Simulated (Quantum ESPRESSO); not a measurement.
# SiC (Moissanite 3C): modes at Γ and the response to a field, part 2 of 4

Which modes does SiC (Moissanite 3C) have at the zone centre?

Quantum ESPRESSO 7.5; DFT LDA, scalar-relativistic, plane waves, GBRV ultrasoft pseudopotentials.

So far. Step 2 (A first look): A gap of 1.3 eV opens on this mesh, so the crystal is taken as an insulator; the start stands at -4.4 GPa. Step 4 (Ground state): The cell stands at 0.085 GPa, close enough for phonons.

## Step 5: Zone-centre response

At q = 0 one unit cell holds all displacements; symmetry groups them into irreducible representations that are solved one by one. The response to a field gives ε∞ and the Born charges, which polar modes need.

Contents of ph.in:

```
phonons
&INPUTPH
  prefix = 'x'
  outdir = './tmp'
  fildyn = 'g.dyn'
  tr2_ph = 1.0d-18
  epsil  = .true.
/
0.000000000000 0.000000000000 0.000000000000
```

On the command line:

```
> OMP_NUM_THREADS=1 mpirun -n 4 ph.x -nk 4 -in ph.in > ph.out
```

What it wrote:

```text
[banners, grids, parts of the stress and lines that vanish by symmetry left out]
[banner, memory and clock lines left out]
Program PHONON v.7.5

     ./tmp/x.save/

     IMPORTANT: XC functional enforced from input :
     Exchange-correlation= PZ
                           (   1   1   0   0   0   0   0)
     Any further DFT definition will be discarded
     Please, verify this is what you really want

     G-vector sticks info

     Reading collected, re-writing distributed wavefunctions in ./tmp/

     Number and degeneracy of irreps per q-point
       N         xq(1)         xq(2)         xq(3)   N irreps
       1   0.000000000   0.000000000   0.000000000       2
        3   3

     Calculation of q =    0.0000000   0.0000000   0.0000000

     phonons

     bravais-lattice index     =            2
     lattice parameter (alat)  =       8.1793  a.u.
     unit-cell volume          =     136.8002 (a.u.)^3
     number of atoms/cell      =            2
     number of atomic types    =            2
     kinetic-energy cut-off    =      55.0000  Ry
     charge density cut-off    =     440.0000  Ry
     convergence threshold     =      1.0E-18
     beta                      =       0.7000
     number of iterations used =            4
     Exchange-correlation= PZ
                           (   1   1   0   0   0   0   0)

     celldm(1)=    8.17929  celldm(2)=    0.00000  celldm(3)=    0.00000
     celldm(4)=    0.00000  celldm(5)=    0.00000  celldm(6)=    0.00000

     crystal axes: (cart. coord. in units of alat)
               a(1) = ( -0.5000  0.0000  0.5000 )
               a(2) = (  0.0000  0.5000  0.5000 )
               a(3) = ( -0.5000  0.5000  0.0000 )

     reciprocal axes: (cart. coord. in units 2 pi/alat)
               b(1) = ( -1.0000 -1.0000  1.0000 )
               b(2) = (  1.0000  1.0000  1.0000 )
               b(3) = ( -1.0000  1.0000 -1.0000 )

     Atoms inside the unit cell:

     Cartesian axes

     site n.  atom      mass           positions (alat units)
        1  Si     28.0850   tau(    1) = (    0.00000    0.00000    0.00000  )
        2  C      12.0110   tau(    2) = (   -0.25000    0.25000    0.25000  )

     Computing dynamical matrix for
                    q = (   0.0000000   0.0000000   0.0000000 )

     25 Sym.Ops. (with q -> -q+G )

     G cutoff =  745.6313  (  21331 G-vectors)     FFT grid: ( 40, 40, 40)
     G cutoff =  372.8156  (   7631 G-vectors)  smooth grid: ( 27, 27, 27)
     number of k points=    72
                       cart. coord. in units 2pi/alat
        k(    1) = (   0.0000000   0.0000000   0.0000000), wk =   0.0011574
        k(    2) = (  -0.0833333   0.0833333  -0.0833333), wk =   0.0092593
        k(    3) = (  -0.1666667   0.1666667  -0.1666667), wk =   0.0092593
        [... further k-points left out ...]

     PseudoPot. # 1 for Si read from file:
     ./pseudo/Si.upf
     Pseudo is Ultrasoft + core correction, Zval =  4.0
     Using radial grid of  899 points,  6 beta functions with:
                l(1) =   0
                l(2) =   0
                l(3) =   1
                l(4) =   1
                l(5) =   2
                l(6) =   2
     Q(r) pseudized with  8 coefficients,  rinner =    0.900   0.900   0.900
                                                       0.900   0.900

     PseudoPot. # 2 for C  read from file:
     ./pseudo/C.upf
     Pseudo is Ultrasoft + core correction, Zval =  4.0
     Using radial grid of  721 points,  4 beta functions with:
                l(1) =   0
                l(2) =   0
                l(3) =   1
                l(4) =   1
     Q(r) pseudized with  8 coefficients,  rinner =    1.100   1.100   1.100

     Mode symmetry, T_d (-43m)  point group:

     Electric field:
     Dielectric constant
     Born effective charges as d Force / d E

     Atomic displacements:
     There are    2 irreducible representations

     Representation     1      3 modes -  To be done

     Representation     2      3 modes -  To be done

     Alpha used in Ewald sum =   2.8000

     Electric Fields Calculation

      iter #   1   av.it.:   5.3
      thresh= 1.000E-02 alpha_mix =  0.700 |ddv_scf|^2 =  2.819E-08

      iter #   2   av.it.:  11.0
      thresh= 1.679E-05 alpha_mix =  0.700 |ddv_scf|^2 =  2.584E-10

      iter #   3   av.it.:  11.2
      thresh= 1.607E-06 alpha_mix =  0.700 |ddv_scf|^2 =  1.384E-11

      iter #   4   av.it.:  11.2
      thresh= 3.720E-07 alpha_mix =  0.700 |ddv_scf|^2 =  7.774E-14

      iter #   5   av.it.:  10.6
      thresh= 2.788E-08 alpha_mix =  0.700 |ddv_scf|^2 =  1.078E-15

      iter #   6   av.it.:  10.2
      thresh= 3.283E-09 alpha_mix =  0.700 |ddv_scf|^2 =  1.754E-17

      iter #   7   av.it.:  11.1
      thresh= 4.188E-10 alpha_mix =  0.700 |ddv_scf|^2 =  1.328E-20

     End of electric fields calculation

          Dielectric constant in cartesian axis

          (       6.924532648       0.000000000       0.000000000 )
          (       0.000000000       6.924532648       0.000000000 )
          (       0.000000000       0.000000000       6.924532648 )

          Effective charges (d Force / dE) in cartesian axis without acoustic sum rule applied (asr)

           atom    1  Si    Mean Z*:        2.73005
      Ex  (        2.73005        0.00000       -0.00000 )
      Ey  (        0.00000        2.73005       -0.00000 )
      Ez  (       -0.00000       -0.00000        2.73005 )
           atom    2  C     Mean Z*:       -2.73162
      Ex  (       -2.73162        0.00000        0.00000 )
      Ey  (        0.00000       -2.73162        0.00000 )
      Ez  (        0.00000        0.00000       -2.73162 )

          Effective charges Sum: Mean:       -0.00156
             -0.00156        0.00000        0.00000
              0.00000       -0.00156        0.00000
              0.00000        0.00000       -0.00156

          Effective charges (d Force / dE) in cartesian axis with asr applied:
           atom    1  Si    Mean Z*:        2.73084
      E*x (        2.73084       -0.00000       -0.00000 )
      E*y (       -0.00000        2.73084       -0.00000 )
      E*z (       -0.00000       -0.00000        2.73084 )
           atom    2  C     Mean Z*:       -2.73084
      E*x (       -2.73084        0.00000        0.00000 )
      E*y (        0.00000       -2.73084        0.00000 )
      E*z (        0.00000        0.00000       -2.73084 )

     Representation #   1 modes #   1   2   3

     Self-consistent Calculation

      iter #   1   av.it.:   5.7
      thresh= 1.000E-02 alpha_mix =  0.700 |ddv_scf|^2 =  1.666E-07

      iter #   2   av.it.:  11.2
      thresh= 4.082E-05 alpha_mix =  0.700 |ddv_scf|^2 =  1.303E-09

      iter #   3   av.it.:  11.2
      thresh= 3.609E-06 alpha_mix =  0.700 |ddv_scf|^2 =  2.771E-12

      iter #   4   av.it.:  11.4
      thresh= 1.665E-07 alpha_mix =  0.700 |ddv_scf|^2 =  5.373E-14

      iter #   5   av.it.:  11.2
      thresh= 2.318E-08 alpha_mix =  0.700 |ddv_scf|^2 =  4.256E-16

      iter #   6   av.it.:  10.9
      thresh= 2.063E-09 alpha_mix =  0.700 |ddv_scf|^2 =  1.014E-18

      iter #   7   av.it.:  10.7
      thresh= 1.007E-10 alpha_mix =  0.700 |ddv_scf|^2 =  3.692E-20

     End of self-consistent calculation

     Convergence has been achieved

     Representation #   2 modes #   4   5   6

     Self-consistent Calculation

      iter #   1   av.it.:   5.2
      thresh= 1.000E-02 alpha_mix =  0.700 |ddv_scf|^2 =  7.818E-09

      iter #   2   av.it.:  11.6
      thresh= 8.842E-06 alpha_mix =  0.700 |ddv_scf|^2 =  5.484E-10

      iter #   3   av.it.:  10.9
      thresh= 2.342E-06 alpha_mix =  0.700 |ddv_scf|^2 =  6.795E-12

      iter #   4   av.it.:  11.0
      thresh= 2.607E-07 alpha_mix =  0.700 |ddv_scf|^2 =  4.925E-14

      iter #   5   av.it.:  11.6
      thresh= 2.219E-08 alpha_mix =  0.700 |ddv_scf|^2 =  1.307E-15

      iter #   6   av.it.:  11.7
      thresh= 3.616E-09 alpha_mix =  0.700 |ddv_scf|^2 =  7.050E-18

      iter #   7   av.it.:  10.8
      thresh= 2.655E-10 alpha_mix =  0.700 |ddv_scf|^2 =  1.522E-19

     End of self-consistent calculation

     Convergence has been achieved

     Number of q in the star =    1
     List of q in the star:
          1   0.000000000   0.000000000   0.000000000

          Dielectric constant in cartesian axis

          (       6.924532648       0.000000000       0.000000000 )
          (       0.000000000       6.924532648       0.000000000 )
          (       0.000000000       0.000000000       6.924532648 )

          Effective charges (d Force / dE) in cartesian axis without acoustic sum rule applied (asr)

           atom    1  Si    Mean Z*:        2.73005
      Ex  (        2.73005        0.00000       -0.00000 )
      Ey  (        0.00000        2.73005       -0.00000 )
      Ez  (       -0.00000       -0.00000        2.73005 )
           atom    2  C     Mean Z*:       -2.73162
      Ex  (       -2.73162        0.00000        0.00000 )
      Ey  (        0.00000       -2.73162        0.00000 )
      Ez  (        0.00000        0.00000       -2.73162 )

          Effective charges Sum: Mean:       -0.00156
             -0.00156        0.00000        0.00000
              0.00000       -0.00156        0.00000
              0.00000        0.00000       -0.00156

          Effective charges (d Force / dE) in cartesian axis with asr applied:
           atom    1  Si    Mean Z*:        2.73084
      E*x (        2.73084       -0.00000       -0.00000 )
      E*y (       -0.00000        2.73084       -0.00000 )
      E*z (       -0.00000       -0.00000        2.73084 )
           atom    2  C     Mean Z*:       -2.73084
      E*x (       -2.73084        0.00000        0.00000 )
      E*y (        0.00000       -2.73084        0.00000 )
      E*z (        0.00000        0.00000       -2.73084 )

     Diagonalizing the dynamical matrix

     q = (    0.000000000   0.000000000   0.000000000 )

 **************************************************************************
     freq (    1) =      -0.231784 [THz] =      -7.731488 [cm-1]
     freq (    2) =      -0.231784 [THz] =      -7.731488 [cm-1]
     freq (    3) =      -0.231784 [THz] =      -7.731488 [cm-1]
     freq (    4) =      23.934930 [THz] =     798.383342 [cm-1]
     freq (    5) =      23.934930 [THz] =     798.383342 [cm-1]
     freq (    6) =      23.934930 [THz] =     798.383342 [cm-1]
 **************************************************************************

     Mode symmetry, T_d (-43m)  point group:

     freq (   1-   3) =         -7.7  [cm-1]   --> T_2  G_15 P_4   I+R
     freq (   4-   6) =        798.4  [cm-1]   --> T_2  G_15 P_4   I+R
```

The job ended after 30 s (4 MPI ranks of Intel Xeon Platinum 8375C at 2.90GHz (Ice Lake), shared host).

This step gave:

- miss of the charge sum rule: 0.001570 e
- largest acoustic frequency at the zone centre before the sum rule: -7.73 cm⁻¹
- highest optical zone-centre mode (no LO-TO term): 798.4 cm⁻¹
- lowest optical zone-centre mode: 798.4 cm⁻¹
- mean high-frequency dielectric constant: 6.925
- largest Born charge in size (third of the trace): 2.732 e

Born charge (rows field, columns displacement), before the sum rule (e), principal values of the symmetric part by kind of site:

```csv
atom,atoms with these values,low,middle,high,mean
Si1,1,2.73,2.73,2.73,2.73
C2,1,-2.73,-2.73,-2.73,-2.73
```

In full for Si1:

```
2.73 0.00 0.00
0.00 2.73 0.00
0.00 0.00 2.73
```

High-frequency dielectric tensor:

```
6.92 0.00 0.00
0.00 6.92 0.00
0.00 0.00 6.92
```

The acoustic modes at Γ come out as far as 7.7 cm⁻¹ from zero, where they should vanish, a small numerical error; the Born charges miss their sum rule by 0.0016 e, which is good.

## Step 6: Zone-centre analysis

A rigid shift of the crystal must cost nothing, but grids and finite bases break this; the acoustic sum rule is imposed before the matrix is diagonalised again. With Born charges the intensities follow, and the static dielectric tensor.

Contents of dynmat.in:

```
&INPUT
  fildyn = 'g.dyn'
  asr    = 'simple'
  fileig = 'dynmat.eig'
  lperm  = .true.
/
```

On the command line:

```
> dynmat.x -in dynmat.in > dynmat.out
```

What it wrote:

```text
[banner, memory and clock lines left out]
Program DYNMAT v.7.5

     Reading Dynamical Matrix from file g.dyn
     ...Force constants read
     ...epsilon and Z* read
     A direction for q was not specified:TO-LO splitting will be absent

     Polarizability (A^3 units)
     multiply by 0.336152 for Clausius-Mossotti correction
         9.557282    0.000000    0.000000
         0.000000    9.557282    0.000000
         0.000000    0.000000    9.557282

     IR activities are in (D/A)^2/amu units

# mode   [cm-1]    [THz]      IR
    1      0.00    0.0000    0.0000
    2      0.00    0.0000    0.0000
    3      0.00    0.0000    0.0000
    4    798.42   23.9362   20.4507
    5    798.42   23.9362   20.4507
    6    798.42   23.9362   20.4507

Electronic dielectric permittivity tensor (relative, adimensional)
         6.924533    0.000000    0.000000
         0.000000    6.924533    0.000000
         0.000000    0.000000    6.924533

 ... with zone-center polar mode contributions
        10.299755    0.000000    0.000000
         0.000000   10.299755    0.000000
         0.000000    0.000000   10.299755
```

Wall time 0.56 s (1 thread).

This step gave:

- mean static dielectric constant: 10.30

Unit eigenvectors of the mass-weighted matrix after the sum rule; no LO-TO term. The modes at Γ (shares of kinetic energy by element, %):

```csv
mode,frequency (cm⁻¹),symmetry,Si %,C %
1,0.0,acoustic,70,30
2,0.0,acoustic,70,30
3,0.0,acoustic,70,30
4,798.4,T2,30,70
5,798.4,T2,30,70
6,798.4,T2,30,70
```

Displacements in mode 5 (798.4 cm⁻¹), the largest set to 1:
```
Si1  0.00  0.00 -0.43
C2   0.00  0.00  1.00
```

Degenerate modes summed, no LO-TO term. Infrared lines, with heights relative to the strongest:

```csv
position (cm⁻¹),lines merged,label,"IR intensity, relative"
798,3,T2,100
```

Static dielectric tensor (ions relaxed, fixed cell):

```
10.30  0.00  0.00
 0.00 10.30  0.00
 0.00  0.00 10.30
```

The rule moves no optical mode by more than 0.1 cm⁻¹.

## Step 7: The LO-TO splitting (1 0 0)

A longitudinal polar mode sets up a macroscopic field that stiffens it; the term hangs on the direction from which q goes to zero.

Contents of dynmat.in:

```
&INPUT
  fildyn = 'g.dyn'
  asr    = 'simple'
  fileig = 'dynmat.eig'
  q(1)   = 1.0
  q(2)   = 0.0
  q(3)   = 0.0
/
```

On the command line:

```
> dynmat.x -in dynmat.in > dynmat.out
```

What it wrote:

```text
[banner, memory and clock lines left out]
Program DYNMAT v.7.5

     Reading Dynamical Matrix from file g.dyn
     ...Force constants read
     ...epsilon and Z* read

     Polarizability (A^3 units)
     multiply by 0.336152 for Clausius-Mossotti correction
         9.557282    0.000000    0.000000
         0.000000    9.557282    0.000000
         0.000000    0.000000    9.557282

     IR activities are in (D/A)^2/amu units

# mode   [cm-1]    [THz]      IR
    1     -0.00   -0.0000    0.0000
    2      0.00    0.0000    0.0000
    3      0.00    0.0000    0.0000
    4    798.42   23.9362   20.4507
    5    798.42   23.9362   20.4507
    6    973.76   29.1926   20.4507
```

The job ended after 0.56 s (1 thread).

Read from the output:

- highest mode moved by the LO-TO term: 973.8 cm⁻¹

Zone-centre frequencies as printed; negative means imaginary. Modes:

```csv
mode,frequency (cm⁻¹)
1,0
2,0
3,0
4,798.4
5,798.4
6,973.8
```

The field moves one mode, from 798 to 974 cm⁻¹; the others stay.

## Step 8: Self-consistent run for the response, volume × 0.94

Bonds stiffen under compression, so frequencies follow the volume; the atoms are not relaxed anew.

Contents of scf.in:

```
&CONTROL
  calculation = 'scf'
  prefix      = 'x'
  outdir      = './tmp'
  pseudo_dir  = './pseudo'
  tprnfor     = .true.
  tstress     = .true.
/
&SYSTEM
  ibrav       = 2
  celldm(1)   = 8.01231852
  nat         = 2
  ntyp        = 2
  ecutwfc     = 55.0
  ecutrho     = 440.0
  occupations = 'fixed'
  nbnd        = 6
/
&ELECTRONS
  conv_thr         = 1.0d-12
  mixing_beta      = 0.7
  electron_maxstep = 100
/
ATOMIC_SPECIES
 Si     28.0850  Si.upf
 C      12.0110  C.upf
ATOMIC_POSITIONS crystal
 Si     0.000000000   0.000000000   0.000000000
 C      0.250000000   0.250000000   0.250000000
K_POINTS automatic
 12 12 12 0 0 0
```

On the command line:

```
> OMP_NUM_THREADS=1 mpirun -n 4 pw.x -nk 4 -in scf.in > scf.out
```

What it wrote:

```text
[banners, grids, parts of the stress and lines that vanish by symmetry left out]
[banner, memory and clock lines left out]
Program PWSCF v.7.5

[...]
kinetic-energy cutoff     =      55.0000  Ry
     charge density cutoff     =     440.0000  Ry
     scf convergence threshold =      1.0E-12
[...]
Exchange-correlation= SLA  PZ   NOGX NOGC
                           (   1   1   0   0   0   0   0)
[...]
24 Sym. Ops. (no inversion) found
[...]
number of k points=    72
[...]
c_bands:  1 eigenvalues not converged
[...]
End of self-consistent calculation
[...]
highest occupied, lowest unoccupied level (ev):    10.2776   11.5238
!    total energy              =     -21.19633395 Ry
[...]
convergence has been achieved in  13 iterations
[...]
atom    1 type  1   force =     0.00000000    0.00000000    0.00000000
     atom    2 type  2   force =     0.00000000    0.00000000   -0.00000000
     Total force =     0.000000     Total SCF correction =     0.000000
[...]
total   stress  (Ry/bohr**3)                   (kbar)     P=      160.55
[...]
XML data file, charge density, pseudopotentials, collected wavefunctions
```

The job ended after 3.9 s (4 MPI ranks).

This step gave:

```
volume per atom   : 9.528 Å³
pressure          : 16.05 GPa
gap on the k-mesh : 1.246 eV
```

[end of part 2 of 4]

[Host names and launcher messages were left out of these logs when they were recorded.]

[Logs are printed without paths, hosts, clocks, repeated set-up lines and the standing remarks that a program may print on its own settings, such as how far it seeks lower states.]

[Hosts, paths, dates, database ids (printed as entryN), source tags and the programs' standing remarks are cut or masked in the printed files.]
